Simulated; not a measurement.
**Ni3Sn2S2: response properties**

Computed with an electronic-structure code (DFT PBE, scalar-relativistic, plane waves, PAW, unless a step's input says otherwise).

## 1. Starting point

It takes space group R-3m (No. 166, trigonal). Conventional cell: a = 5.459 Å, b = 5.459 Å, c = 13.169 Å, α = 90.00°, β = 90.00°, γ = 120.00°. Ni (site symmetry 2/m) is surrounded by 2 S at 2.22 Å. Sn (site symmetry -3m) has 6 Ni at 2.70 Å as nearest neighbours. Sn (site symmetry -3m) has 6 Ni at 2.73 Å and 2 S at 2.83 Å as nearest neighbours. S (site symmetry 3m) has 3 Ni at 2.22 Å and 1 Sn at 2.83 Å as nearest neighbours.

Coordinates:

```cif
data_structure
_symmetry_space_group_name_H-M 'P 1'
_symmetry_Int_Tables_number 1
_cell_length_a 5.4040
_cell_length_b 5.4040
_cell_length_c 5.4040
_cell_angle_alpha 60.680
_cell_angle_beta 60.680
_cell_angle_gamma 60.680
_cell_volume 113.30
loop_
_atom_site_label
_atom_site_type_symbol
_atom_site_fract_x
_atom_site_fract_y
_atom_site_fract_z
_atom_site_occupancy
Ni1 Ni 0.00000 0.50000 0.50000 1
Ni2 Ni 0.50000 0.00000 0.50000 1
Ni3 Ni 0.50000 0.50000 0.00000 1
Sn1 Sn 0.50000 0.50000 0.50000 1
Sn2 Sn 0.00000 0.00000 0.00000 1
S1 S 0.21500 0.21500 0.21500 1
S2 S 0.78500 0.78500 0.78500 1
```

The structure comes from the Crystallography Open Database.

(A quick probe on a coarse mesh, which set the mesh and smearing, is not shown.)

## 3. A loose first relaxation

input.yaml reads:

```yaml
crystal:
  lattice:
    - [2.72972395, 1.5760068573, 4.3895359142]
    - [-2.72972395, 1.5760068573, 4.3895359142]
    - [0.0, -3.1520137147, 4.3895359142]
  atoms:
    - { symbol: Ni, position: [0.0, 0.5, 0.5] }
    - { symbol: Ni, position: [0.5, 0.0, 0.5] }
    - { symbol: Ni, position: [0.5, 0.5, 0.0] }
    - { symbol: Sn, position: [0.5, 0.5, 0.5] }
    - { symbol: Sn, position: [0.0, 0.0, 0.0] }
    - { symbol: S, position: [0.215, 0.215, 0.215] }
    - { symbol: S, position: [0.785, 0.785, 0.785] }
basis:
  ecutwfc: 420
kpoints:
  mp_grid: { grid: [6, 6, 6] }
hamiltonian:
  xc: pbe
scf:
  occupations: { method: gaussian, width: 0.1 }
output:
  forces: true
  stress: true
  eigenvalues: true
relax:
  adjacent_minimum: "off"
  f_tol: 0.05
  max_steps: 80
  cell: { stress_tol: 0.5 }
```

On the command line:

```sh
$ dft run input.yaml --threads 1 --pin off --max-ram 2560MiB --backend cpu --events-out ev --progress --plain --runs-dir out
```

**Question.** How long does this run take on 1 thread of Arm Neoverse V2, shared host, and how much memory does it need?

About 58 s, with a peak of 0.5 GiB.
